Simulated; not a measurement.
A trial structure of BAs was built thus: 4-connected net, two elements alternating (P1, No. 1). Lengths were set from tabulated atomic sizes, so they are only a guess.

```cif
data_structure
_symmetry_space_group_name_H-M 'P1'
_symmetry_Int_Tables_number 1
_cell_length_a 3.5085
_cell_length_b 3.5085
_cell_length_c 3.6440
_cell_angle_alpha 96.342
_cell_angle_beta 96.342
_cell_angle_gamma 100.961
_cell_volume 43.37
loop_
_atom_site_label
_atom_site_type_symbol
_atom_site_symmetry_multiplicity
_atom_site_Wyckoff_symbol
_atom_site_fract_x
_atom_site_fract_y
_atom_site_fract_z
_atom_site_occupancy
B1 B 1 a 0.96049 0.03951 0.50000 1
B2 B 1 a 0.46338 0.63518 0.91569 1
As1 As 1 a 0.03951 0.96049 0.00000 1
As2 As 1 a 0.63518 0.46338 0.41569 1
```

All numbers below come from DFT PBE, scalar-relativistic, plane waves, PAW. Cutoff 420 eV, Gaussian smearing, Γ-centred meshes. Cell and atoms relax first on a coarse mesh and then on a converged one. In between, the cell is made exact in the group found at 0.06 Å. The steps can't lower the symmetry of their start. No spin polarisation.

A guess keeps its type if space group and coordination stay and the shape of the cell changes little (axis ratios within about 15 %, angles within 6°); the volume may change.

Problem. Does it keep its structure type, or change into something else?

Solution. It doesn't keep its type. The symmetry goes from P1 (No. 1) to F-43m (No. 216), and the primitive cell from 4 to 2 atoms. The end has the zinc blende type. The volume per atom grows by 28.2 %, from 10.8 to 13.9 Å³. The shortest distance goes from 1.87 Å (B–As) to 2.08 Å (B–As). Counting neighbours within 15 % of an atom's shortest distance, the start has As 4, B 4 and the end As 4, B 4. In detail, at the end B has 4 As at 2.08 Å; As is surrounded by 4 B at 2.08 Å.

```
B As
1.0
     0.00000    2.40445    2.40445
     2.40445    0.00000    2.40445
     2.40445    2.40445    0.00000
B As
1 1
Direct
  0.75000 0.75000 0.75000
  0.50000 0.50000 0.50000
```

The last run used a 10×10×10 mesh for its 2-atom cell and Gaussian smearing of 0.02 eV. A later test with randomly moved atoms came back to the same energy, though modes that don't fit the test's cell weren't probed.

Wall times, where recorded: PBE single point (4 atoms), 11 s; PBE cell relaxation (2 runs, 2 to 4 atoms), 4.1 s to 5.1 min each. They ran on one thread of Arm Neoverse V1. Launch command: `dft run input.yaml --threads 1 --pin off --max-ram 2560MiB --backend cpu --events-out ev --progress --plain --runs-dir out`. The times give a sense of scale, and aren't a controlled comparison. The hosts were shared, so the times are rough. The program was a development build.
